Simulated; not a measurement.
This is a one-shot G0W0 calculation with the program on fluorite ZrO₂; the level of theory is G0W0@PBE with 350 empty bands, a screening cutoff of 260 eV and a 6×6×6 mesh. The cell was relaxed beforehand with r2SCAN.

Input file:
```yaml
crystal:
  lattice:
    - [0.0, 2.5447135857, 2.5447135857]
    - [2.5447135857, 0.0, 2.5447135857]
    - [2.5447135857, 2.5447135857, 0.0]
  atoms:
    - { symbol: Zr, position: [0.0, 0.0, 0.0] }
    - { symbol: O, position: [0.25, 0.25, 0.25] }
    - { symbol: O, position: [0.75, 0.75, 0.75] }
kpoints:
  mp_grid: { grid: [6, 6, 6] }
hamiltonian:
  xc: pbe
scf:
  occupations: { method: fixed }
gw:
  n_empty_bands: 350
  ecut_chi: 260
  qp_bands: [v2, c2]
  qp_kpoints: band_edges
  screening: { model: contour_deformation }
```

Question: It ran on 1 × NVIDIA H100 80GB HBM3 with 2 threads of AMD EPYC 7R13 Processor (Zen 3), with other jobs on the host, load about 2.5 per core. About how long did it take, and how much host memory at the peak?

Answer: About 29 s, with a peak of 1.8 GiB.

Main lines of the log:
```
Pseudopotential: Zr, paw, valence charge 12, recommended cutoff 420 eV (normal)
Pseudopotential: O, paw, valence charge 6, recommended cutoff 420 eV (normal)
Functional definition: PBE
Crystal: 3 atoms, lattice volume = 32.957 Å³
Basis set: ecut = 420 eV, 645 PW (Γ)
Bands: 16, of which v1, the nominal top of the filled ones, is band 12 counted from 1 (11 counted from 0)
Symmetry: 48 space group operations
Space group: Fm-3m (ITA 225)
k-points: 16 of 216
preconditioner: auto → none  [insulator: Δε(μ)=3.393 eV  ℏωp=30.3 eV]
SCF converged after 6 iterations
Free energy (F): -5323.814322 eV
Fermi energy:    12.157852 eV
--- G₀W₀: contour deformation, 7 samples at zero and on the imaginary axis and 2 off it, 216 q-points, 350 empty bands' worth ---
    ik  band        ε_KS         Σx   Σc(E_QP)       V_xc       Z   E_QP_lin       E_QP  E_QP is
     0    11     11.6249   -26.1003     4.2165   -21.0435  0.7532    10.7755    10.7846  root
     0    12     11.6249   -26.1003     4.2165   -21.0435  0.7532    10.7755    10.7846  root
     0    13     15.5187   -10.4398    -5.6833   -16.8849  0.7994    16.2869    16.2805  root
     0    14     15.5187   -10.4398    -5.6833   -16.8849  0.7994    16.2869    16.2805  root
     1    11     11.1807   -25.2149     4.0458   -20.3246  0.7536    10.3267    10.3363  root
     1    12     11.1807   -25.2149     4.0458   -20.3246  0.7536    10.3267    10.3363  root
     1    13     15.9612   -11.4646    -5.5626   -17.8007  0.7905    16.7417    16.7347  root
     1    14     15.9612   -11.4646    -5.5626   -17.8007  0.7905    16.7417    16.7347  root
     2    11     10.6352   -25.2158     4.2383   -20.0945  0.7486     9.7404     9.7522  root
     2    12     10.6352   -25.2158     4.2383   -20.0945  0.7486     9.7404     9.7522  root
     2    13     16.2795   -11.5502    -5.7298   -18.0892  0.7865    17.0968    17.0886  root
     2    14     16.2795   -11.5502    -5.7298   -18.0892  0.7865    17.0968    17.0886  root
     3    11     10.5171   -25.8976     4.5104   -20.4772  0.7444     9.5939     9.6072  root
     3    12     10.5171   -25.8976     4.5104   -20.4772  0.7444     9.5939     9.6072  root
     3    13     16.1554   -10.9034    -5.8870   -17.6125  0.7912    16.9860    16.9776  root
     3    14     16.1554   -10.9034    -5.8870   -17.6125  0.7912    16.9860    16.9776  root
     4    11     11.6642   -26.3288     4.2366   -21.2631  0.7528    10.8263    10.8351  root
     4    12     11.6642   -26.3288     4.2366   -21.2631  0.7528    10.8263    10.8351  root
     4    13     15.8147   -10.4749    -5.8548   -17.1230  0.7952    16.6155    16.6080  root
     4    14     16.1764   -11.8726    -5.5008   -18.1454  0.7868    16.9555    16.9484  root
     6    11     10.5518   -25.8080     4.4429   -20.4758  0.7450     9.6501     9.6626  root
     6    12     10.8865   -25.8297     4.3067   -20.6657  0.7484    10.0185    10.0292  root
     6    13     16.3055   -11.6299    -5.5268   -17.9252  0.7875    17.0810    17.0740  root
     6    14     16.3678   -10.9586    -6.0051   -17.8028  0.7872    17.2161    17.2068  root
     7    11     10.0552   -25.2284     4.4743   -19.8429  0.7416     9.1293     9.1441  root
     7    12     11.3475   -26.2951     4.2799   -21.1818  0.7508    10.5048    10.5141  root
     7    13     16.0242   -10.8890    -5.6653   -17.3285  0.7944    16.8055    16.7985  root
     7    14     16.6763   -11.9561    -5.8006   -18.5841  0.7790    17.5130    17.5037  root
     8    11     10.2426   -24.1979     4.0558   -19.2586  0.7488     9.3465     9.3592  root
     8    12     11.6919   -26.4758     4.2429   -21.4126  0.7527    10.8631    10.8716  root
     8    13     15.9822   -10.9052    -5.7666   -17.4643  0.7924    16.7822    16.7747  root
     8    14     16.5515   -12.4253    -5.5552   -18.7815  0.7791    17.3608    17.3525  root
     9    11     11.3177   -26.2026     4.2416   -21.1389  0.7508    10.4866    10.4956  root
     9    12     11.3177   -26.2026     4.2416   -21.1389  0.7508    10.4866    10.4956  root
     9    13     16.2484   -11.7231    -5.3553   -17.8033  0.7871    16.9793    16.9733  root
     9    14     16.4943   -10.6480    -6.2569   -17.7669  0.7838    17.3668    17.3563  root
  […]
```

The points are ik 0 = (0, 0, 0) (Γ), ik 1 = (0, 0, 1/6), ik 2 = (0, 0, 1/3), ik 3 = (0, 0, -1/2), ik 4 = (0, 1/6, 1/6), ik 6 = (0, 1/6, -1/2), ik 7 = (0, 1/6, -1/3), ik 8 = (0, 1/6, -1/6), ik 9 = (0, 1/3, 1/3), ik 10 = (0, 1/3, -1/2), ik 11 = (0, 1/3, -1/3), ik 12 = (0, -1/2, -1/2); band 12 is the last filled one.

Over the mesh points the PBE gap of 3.36 eV becomes a quasiparticle gap of 4.90 eV (k = (0, -1/2, -1/2) to Γ), a change of +1.54 eV. Renormalisation factors Z lie between 0.74 and 0.80. G0W0 values are finite-basis, finite-mesh values.

Calculated for a static, non-magnetic cell.
